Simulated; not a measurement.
## Polymorphs of La3F

Theory: DFT PBE, scalar-relativistic, plane waves, PAW. All cells share a 420 eV cutoff and Γ-centred k meshes spaced at most about 0.3 Å⁻¹ (about 0.25 or finer for metals, 2π included). No spin polarisation.

The zero of energy is the elements' standard structures at the same level (F₂ as a molecule); no fitted shifts are applied.

Temperature and zero-point effects are left out. Only the structures computed here compete, so a lower one can exist.

Invented guesses were relaxed alike, and ends that match in structure were merged. ΔE counts from the first row. Coordination counts La atoms around F (those within 1.25 times the shortest such distance or 1.15 times the sum of covalent radii, 1.27 where that leaves under three; a plus sign parts nearer from farther groups; the shortest distance is added where it exceeds 1.18 times the sum of covalent radii). The ends were matched against large subsets of the Crystallography Open Database and the Materials Project, so a missing match doesn't prove that a structure is unreported.

| # | reached from | type and space group | atoms | Å³/atom | coordination | ΔE (meV/atom) | gap on mesh (eV) | in databases |
| --- | --- | --- | --- | --- | --- | --- | --- | --- |
| 1 | AlF3 type (Pm-3m) | anti-ReO3, Pm-3m (No. 221) | 4 | 34.4 | F 6 | 0 | 0.00 | no match |
| 2 | Fe3Pt type (P4/mmm) | P4/mmm (No. 123) | 4 | 28.7 | F 8+4 from 3.4 Å | 58 | 0.00 | no match |
| 3 | La3Ho type (I4/mmm) | I4/mmm (No. 139) | 4 | 30.2 | F 4 | 219 | 0.00 | no match |
| 4 | Ti3Pt type (Pm-3n) | Pm-3n (No. 223) | 8 | 30.4 | F 12 from 3.5 Å | 286 | 0.00 | no match |
| 5 | Pm3Ge type (Pm-3m) | Pm-3m (No. 221) | 4 | 28.5 | F 12 from 3.4 Å | 331 | 0.00 | no match |
| 6 | random cell | BiF3 (D0_3), Fm-3m (No. 225) | 4 | 28.1 | F 8+6 from 3.3 Å | 428 | 0.00 | no match |

The lowest: Space group Pm-3m (No. 221), cubic, a = 5.160 Å. La has 2 F at 2.58 Å and 8 La at 3.65 Å; F has 6 La at 2.58 Å. Its energy over the elements is −0.70 eV/atom. A negative formation energy is needed for stability but isn't enough: competing phases decide. An observed structure of this formula, if there is one, may be missing.

```xyz
4
Lattice="5.1602 0.0000 0.0000 0.0000 5.1602 0.0000 0.0000 0.0000 5.1602" Properties=species:S:1:pos:R:3 pbc="T T T"
La    0.0000    0.0000    2.5801
La    0.0000    2.5801    0.0000
La    2.5801    0.0000    0.0000
F     0.0000    0.0000    0.0000
```

The second: Space group P4/mmm (No. 123), tetragonal, a = 5.744 Å, c = 3.480 Å. Around La on a site of symmetry mmm lie 4 F at 3.36 Å, 6 La at 3.36–3.48 Å and 4 La at 4.06 Å; around La on a site of symmetry 4/mmm lie 10 La at 3.36–3.48 Å and 4 F at 4.06 Å; F is surrounded by 8 La at 3.36 Å, 2 F at 3.48 Å and 4 La at 4.06 Å. Counting La atoms around F, the first has F 6 and the second has F 8+4 from 3.4 Å. Cells relaxed within their symmetry can be saddle points. Some structure types and database cells were kept out of the candidates from the start, so a known form may be missing.
